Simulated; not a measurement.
Notes on Ga3CuN

```
CELL_PARAMETERS angstrom
-0.00738 3.88147 -0.01020
3.84167 -0.00738 0.00002
1.91711 1.95009 -4.85140
ATOMIC_POSITIONS crystal
N 0.13979 0.16126 0.74560
Cu 0.44166 0.48218 0.99097
Ga 0.84220 0.34555 0.26113
Ga 0.39852 0.89948 0.24214
Ga 0.74215 0.72599 0.48170
```

The numbers come from plane-wave PAW DFT: PBE, collinear spin, 420 eV, 5×5×4 (shifted by 0, 0.5, 0.5 steps) k points, fermi-dirac occupations (width 0.0122 eV). Nothing was relaxed.

No atom carries over 0.3 μB, and the net moment is 0.16 μB a cell; the state need not be the lowest.

- Forces: The largest is on Ga5: 6.55 eV/Å, components (-0.37, 2.04, -6.21). It makes 141° with the line to a nearest neighbour, Ga4 at 2.16 Å, pointing away from it.
- Electronic structure: It is a metal, with about 2.5 states/eV a cell as the mean within 0.25 eV of the Fermi level, mostly N p (51 %) and Ga p (30 %).
- Stress: The pressure is 23.5 GPa (compression positive), so with the atoms held at these fractions the cell would first expand; the forces are large, so a full relaxation may end otherwise. The principal stresses 15.5, 23.9, 31.0 GPa differ, so its shape would change too.
- Formation energy: 1.51 eV an atom against the elements' usual phases (free molecules for gases, crystals otherwise, with no correction for O₂ or N₂), so at this geometry it isn't bound against them. Relaxing would lower it.

Origin: a cell with a point defect, so it need not be a known compound. Caveats: the k mesh is coarse if the cell is a metal; atoms or cell far from equilibrium.

Time and hardware: the run behind this (5 atoms in its input) took 93 s on one thread (processor not recorded). The program was a development build.
